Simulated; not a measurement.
## Relaxing gold (hcp)

Level of theory: DFT, revPBE, plane waves (420 eV) with PAW, scalar-relativistic. The PAW files were generated under PBE, with cores re-solved for the functional.

k-point mesh 13×13×7, Fermi-Dirac smearing 0.1 eV, no spin polarisation. Cell and atoms relax.

Starting structure:

```xyz
2
Lattice="2.8837 0.0000 0.0000 -1.4419 2.4974 0.0000 0.0000 0.0000 4.7092" Properties=species:S:1:pos:R:3 pbc="T T T"
Au    0.0000    1.6649    1.1773
Au    1.4419    0.8325    3.5319
```

Q: The pressure at the start is 12.6 GPa. By how much does the volume change?

A: From 16.96 to 18.36 Å³ per atom, 8.3 %. The final cell has a = 2.935 Å, c = 4.923 Å (c/a = 1.677).

Q: How much energy does the relaxation gain?

A: 52.3 meV per atom.

The revPBE relaxation behind this (2 atoms in its input) needed 8.3 s of wall time on 2 threads of Arm Neoverse V2. The host was shared, so the time is rough. The program was a development build.
